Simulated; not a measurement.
# Ca2ZnAs2: settings compared

Run with:

```bash
dft run input.yaml --threads 1 --pin off --max-ram 2560MiB --backend cpu --events-out ev --progress --plain --runs-dir out
```

The input file (plane waves):

```yaml
crystal:
  lattice:
    - [4.13478235, -0.14242092, -0.03733816]
    - [2.33971342, -8.23927206, 0.15304861]
    - [0.06178033, 0.14859486, -7.13661485]
  atoms:
    - { symbol: Ca, position: [0.312908, 0.403617, 0.43255] }
    - { symbol: Ca, position: [0.720436, 0.585223, 0.936907] }
    - { symbol: Ca, position: [0.498674, 0.046706, 0.766284] }
    - { symbol: Ca, position: [0.507861, 0.929475, 0.281132] }
    - { symbol: Zn, position: [0.082437, 0.812489, 0.614857] }
    - { symbol: Zn, position: [0.926194, 0.186522, 0.103459] }
    - { symbol: As, position: [0.075143, 0.872851, 0.973498] }
    - { symbol: As, position: [0.9308, 0.126563, 0.478031] }
    - { symbol: As, position: [0.350141, 0.36967, 0.017791] }
    - { symbol: As, position: [0.692474, 0.650803, 0.502298] }
kpoints:
  mp_grid: { grid: [5, 3, 3], shift: [0.0, 0.5, 0.0] }
magnetization:
  spin_polarized: false
scf:
  occupations: { method: fermi_dirac }
hamiltonian:
  pseudopotentials: { kind: paw }
  xc: r2scan
basis:
  ecutwfc: 500
output:
  forces: true
  stress: true
  eigenvalues: true
```

Origin of the cell: a known structure type with other elements, at an estimated volume, so it need not be a known compound.

The smearing width isn't typed, so it takes its default of 0.1 eV.

Output of this run (shortened):

```
Pseudopotentials: kind: paw
Pseudopotential: Ca, paw, valence charge 10, recommended cutoff 500 eV (meta_gga), Ca.paw
Pseudopotential: Zn, paw, valence charge 12, recommended cutoff 500 eV (meta_gga), Zn.paw
Pseudopotential: As, paw, valence charge 15, recommended cutoff 500 eV (meta_gga), As.paw
Functional definition: r2SCAN
  exchange = r2scan_x(k0 = k0, k1 = k1, a1 = a1)
  correlation = r2scan_c
Crystal: 10 atoms, lattice volume = 240.622 Å³
Basis set: ecut = 500 eV, 6109 PW (Γ), exchange–correlation on 128×256×216 points (64 copies of the dense FFT grid, shifted against one another)
Bands: 75, of which v1, the nominal top of the filled ones, is band 62 counted from 1 (61 counted from 0)
Symmetry: 1 space group operations
[… 11 lines left out …]
Initial density: superposition of atomic densities (neutral atoms: chi_scale 0, normalization atom), corrected by the library's trained network
Functional: x = r2scan, c = r2scan; τ floored in thin density (d = 2e-4 eV/Å³)
SCF iter   1: F=—  HF=-33407.045524 eV  Δρ=1.03e-2  dr2=2.24e-1  dr2_τ=2.84e-2
SCF iter   2: F=—  HF=-33407.205909 eV  Δρ=2.71e-3  dr2=3.00e-2  dr2_τ=9.31e-4  defer=45
SCF iter   3: F=—  HF=-33407.197803 eV  Δρ=2.36e-3  dr2=1.38e-2  dr2_τ=1.99e-4  defer=22
SCF iter   4: F=—  HF=-33407.195065 eV  Δρ=5.88e-4  dr2=7.76e-4  dr2_τ=5.05e-5  defer=22
SCF iter   5: F=—  HF=-33407.195223 eV  Δρ=2.82e-4  dr2=1.54e-4  dr2_τ=8.44e-6  defer=18
SCF iter   6: F=—  HF=-33407.195302 eV  Δρ=8.05e-5  dr2=1.55e-5  dr2_τ=3.46e-7  defer=18
SCF iter   7: F=—  HF=-33407.195450 eV  Δρ=7.39e-5  dr2=8.13e-6  dr2_τ=7.86e-8  defer=18
SCF iter   8: F=—  HF=-33407.195445 eV  Δρ=1.26e-5  dr2=3.97e-7  dr2_τ=5.51e-9  defer=14
SCF iter   9: F=-33407.195446 eV  HF=-33407.195446 eV  Δρ=4.84e-6  dr2=8.00e-8  dr2_τ=1.56e-9
SCF 1 converged in 9 iterations: F = -33407.195446 eV  dr2 = 8.00e-8
SCF converged after 9 iterations
Free energy (F): -33407.195446 eV
Harris-Foulkes:  -33407.195446 eV  (|F-HF|=3.59e-9)
Internal energy: -33407.195273 eV  (E = F + TS)
E sigma→0 (E₀):  -33407.195359 eV
Entropy (-TS):   -0.000173 eV (-0.017 meV/atom)
Fermi energy:    8.642264 eV
--- Per-component energies (eV) ---
  E_band       = -1568.624356
  E_kinetic    = 1790.566080
  E_local      = -14540.079229  (includes V_loc(G=0)·N_el)
  E_nonlocal   = -1196.091496
  E_hartree    = 6856.715398
  E_xc         = -1095.805395
  E_vxc        = -1225.255518  (∫ρ·V_xc dr)
  E_paw        = -14543.291045  (= ΣΔE_a)
  E_vpaw       = -181.243108  (= ΣTr[D̂ρ^β])
  E_aug_tail   = -0.000148  (compensation charges beyond the density's cutoff)
  E_vtau       = 70.053828  (kinetic-family band-sum trace: ∫τ·v_τ [+ j·A + Jᵃ·Aᵃ] dr)
  E_ewald      = -10672.131909
  E_core_change = -7.077530  (= ΣΔE_core)
  E_smearing   = -0.000173  (= −TS)
  Σ components = -33407.195446   (vs F -33407.195446, Δ=0.00e0)
--- Forces (eV/Å), atoms counted from 1 ---
  atom   1  Ca     0.146968     0.205479    -0.029742
[… 4 lines left out …]
  atom   6  Zn    -0.192912    -0.340890    -0.012123
  atom   7  As     0.063292    -0.201076    -0.063184
  atom   8  As    -0.079083    -0.008864     0.037777
  atom   9  As    -0.296515     1.637367    -0.209868
  atom  10  As    -0.381799    -0.514503    -0.657816
  max |Σ_I F_I| component: 1.19e-4 eV/Å
--- Stress (GPa, compression-positive) ---
        2.124441       3.576865       0.836380
        3.576865      -1.515874       0.691238
        0.836380       0.691238      -1.198839
  P = ⅓ Tr σ = -0.1968 GPa (-1.968 kbar)
```

The same input was run again with these changes:

1. `hamiltonian.pseudopotentials` { kind: paw } → { kind: paw, source: jth }
2. `scf.convergence.dr2_threshold` default → 1.0e-06; `scf.occupations.method` fermi_dirac → tetrahedron_uncorrected
3. `kpoints.mp_grid.shift` [0.0, 0.5, 0.0] → [0.5, 0.5, 0.5]; `hamiltonian.xc` r2scan → pbesol
4. `scf.eigensolver.kind` default → davidson

```json
{"run": "base", "end": "converged", "SCF iterations": "9", "P (GPa)": "-0.20", "max force component (eV/Å)": "1.637", "moment (μB)": "–", "ΔE(σ→0) (meV/atom)": "0"}
{"run": "1", "end": "converged", "SCF iterations": "11", "P (GPa)": "-0.20", "max force component (eV/Å)": "1.638", "moment (μB)": "–", "ΔE(σ→0) (meV/atom)": "–"}
{"run": "2", "end": "converged", "SCF iterations": "8", "P (GPa)": "-0.20", "max force component (eV/Å)": "1.637", "moment (μB)": "–", "ΔE(σ→0) (meV/atom)": "-0.01"}
{"run": "3", "end": "converged", "SCF iterations": "9", "P (GPa)": "-1.63", "max force component (eV/Å)": "1.501", "moment (μB)": "–", "ΔE(σ→0) (meV/atom)": "–"}
{"run": "4", "end": "converged", "SCF iterations": "10", "P (GPa)": "-0.20", "max force component (eV/Å)": "1.637", "moment (μB)": "–", "ΔE(σ→0) (meV/atom)": "0.00"}
```

Energies are compared only where functional, datasets, charge and starting cell are the same.

Run 1: the cutoff lies below the datasets' advice.
Run 2: the SCF threshold is loose for forces.

The base run ran for 85 s on 1 thread of Intel(R) Xeon(R) Platinum 8259CL CPU @ 2.50GHz (Skylake/Cascade Lake) (shared host), peak memory 1.1 GiB, from the program's own first density.
